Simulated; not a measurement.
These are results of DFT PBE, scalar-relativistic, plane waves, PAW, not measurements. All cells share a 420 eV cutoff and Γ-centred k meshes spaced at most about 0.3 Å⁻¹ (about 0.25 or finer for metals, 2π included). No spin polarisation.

Each guess is relaxed in cell and atoms at zero pressure, on a coarse mesh first where it starts far from rest and then on a converged one. The steps can't lower the symmetry of the start, but it can rise. Energies are static (0 K, no zero-point motion).

Two unrelaxed guesses for HfH3F:

Guess 1.

```
CELL_PARAMETERS angstrom
3.60930 0.00000 0.00000
0.00000 3.60930 0.00000
0.00000 0.00000 3.60930
ATOMIC_POSITIONS crystal
Hf 0.50000 0.50000 0.50000
H 0.50000 0.00000 0.00000
H 0.00000 0.50000 0.00000
H 0.00000 0.00000 0.50000
F 0.00000 0.00000 0.00000
```

Guess 2.

```
CELL_PARAMETERS angstrom
3.49715 0.00000 0.00000
0.00000 3.49715 0.00000
0.00000 0.00000 3.63781
ATOMIC_POSITIONS crystal
Hf 0.00000 0.00000 0.00000
H 0.00000 0.00000 0.50000
H 0.50000 0.00000 0.00000
H 0.00000 0.50000 0.00000
F 0.50000 0.50000 0.50000
```

Question: Do they relax into the same structure? If not, which is lower?

Answer: No. Guess 2 ends lower, by 0.87 eV/atom. Guess 1: Pm-3m at 9.4 Å³/atom → Pm-3m (antiperovskite type) at 8.4 Å³/atom; Guess 2: P4/mmm at 8.9 Å³/atom → Pm-3m (antiperovskite type) at 10.6 Å³/atom. Counting F or H atoms around Hf (for each partner element, those within 1.25 times its shortest distance or 1.15 times the sum of covalent radii, where it is the nearest in units of that sum or under 1.3), the end of guess 1 has Hf 12 and the end of guess 2 has Hf 6. End of guess 1. Conventional cell: a = 3.483 Å. Around Hf lie 12 H at 2.46 Å; H is surrounded by 2 F at 1.74 Å, 4 Hf at 2.46 Å and 8 H at 2.46 Å; F has 6 H at 1.74 Å (long contacts). End of guess 2. Conventional cell: a = 3.754 Å. Hf has 6 H at 1.88 Å; H has 2 Hf at 1.88 Å, 4 F at 2.65 Å and 8 H at 2.65 Å; F has 12 H at 2.65 Å (long contacts).

Ends held by symmetry can be saddle points. Neither end is the lowest form computed: that has space group Cm (No. 8) and lies 0.64 eV/atom below the better end. Spin–orbit coupling, which can matter for Hf, is left out. With hydrogen, zero-point motion can shift such differences by 10 meV/atom or more. Some types were kept out of the candidates beforehand, so the set may lack a known form.
